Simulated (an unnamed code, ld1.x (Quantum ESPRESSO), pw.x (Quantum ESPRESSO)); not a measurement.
From atom to crystal: TM potential for W

* Element: W
* Generator: ld1.x (Quantum ESPRESSO) 7.5
* Type: norm-conserving Troullier–Martins (Kleinman–Bylander form)
* Functional: PBE
* Relativity: scalar-relativistic
* Frozen core: [Xe] 4f14
* Valence charge: 6
* Reference configuration: 5d4 6s2 6p0
* Partial waves: 6p (bound, empty): rc 4.00 bohr; 5d (bound): rc 1.65 bohr; 6s (bound): rc 1.95 bohr
* Local potential: the s channel
* Core correction: none

Crystal test: bcc W in pw.x 7.5, no spin, 14³ k-points, Fermi–Dirac smearing 0.01 Ry, cutoffs 75/300 Ry. The lattice is a test structure that the element need not adopt, and mesh and smearing are coarse.

pw.x input:

```
&control
  calculation='scf', prefix='x', pseudo_dir='./', outdir='./tmp', tstress=.true., disk_io='none'
/
&system
  ibrav=0, nat=1, ntyp=1, ecutwfc=75, ecutrho=300, nbnd=10,
  occupations='smearing', smearing='fd', degauss=0.01
/
&electrons
  conv_thr=1e-09, mixing_beta=0.4, electron_maxstep=70
/
ATOMIC_SPECIES
W 1.0 W.UPF
CELL_PARAMETERS angstrom
  -1.59168867 1.59168867 1.59168867
  1.59168867 -1.59168867 1.59168867
  1.59168867 1.59168867 -1.59168867
ATOMIC_POSITIONS crystal
W 0.0000 0.0000 0.0000
K_POINTS automatic
14 14 14 0 0 0
```

```bash
pw.x < W.scf.in > W.scf.out
```

Q: How does the run end?

A: It converges; the pressure is 9.30 GPa against 0.30 GPa from all-electron LAPW. The largest radius (4.00 bohr) exceeds half the bond length (2.60 bohr), so the spheres overlap, which is one possible source of error among others. This is a poor potential for the solid. The logarithmic derivative shows an extra or strongly shifted pseudo pole above the reference energy (s near 1.15 Ry). The log shows:

```
     Exchange-correlation= PBE
     number of k points=   104  Fermi-Dirac smearing, width (Ry)=  0.0100
     iteration #  1     ecut=    75.00 Ry     beta= 0.40
     total energy              =     -15.44458746 Ry
     estimated scf accuracy    <       0.03645527 Ry
     iteration #  2     ecut=    75.00 Ry     beta= 0.40
     total energy              =     -15.44407105 Ry
     estimated scf accuracy    <       0.00798544 Ry
     iteration #  3     ecut=    75.00 Ry     beta= 0.40
     total energy              =     -15.44545472 Ry
     estimated scf accuracy    <       0.00027554 Ry
     iteration #  4     ecut=    75.00 Ry     beta= 0.40
     c_bands:  1 eigenvalues not converged
     total energy              =     -15.44548365 Ry
     estimated scf accuracy    <       0.00012102 Ry
     [... 2 iterations left out ...]
     iteration #  7     ecut=    75.00 Ry     beta= 0.40
     total energy              =     -15.44550517 Ry
     estimated scf accuracy    <       0.00000002 Ry
     iteration #  8     ecut=    75.00 Ry     beta= 0.40
     total energy              =     -15.44550517 Ry
     estimated scf accuracy    <       0.00000002 Ry
     iteration #  9     ecut=    75.00 Ry     beta= 0.40
     total energy              =     -15.44550518 Ry
     estimated scf accuracy    <          3.7E-09 Ry
     iteration # 10     ecut=    75.00 Ry     beta= 0.40
     the Fermi energy is    15.3771 ev
!    total energy              =     -15.44550518 Ry
     estimated scf accuracy    <          7.2E-10 Ry
     smearing contrib. (-TS)   =      -0.00246488 Ry
     The total energy is F=E-TS. E is the sum of the following terms:
     one-electron contribution =      10.23201389 Ry
     hartree contribution      =       0.16343101 Ry
     xc contribution           =      -4.06011235 Ry
     ewald contribution        =     -21.77837285 Ry
     convergence has been achieved in  10 iterations
          total   stress  (Ry/bohr**3)                   (kbar)     P=       93.02
     Message from routine punch:
     Nothing written, as per user request (disk_io='none')
```

Time and hardware: one of the runs behind this needed 1.4 s on one thread of Arm Neoverse V2. The host was shared, so the time is rough.
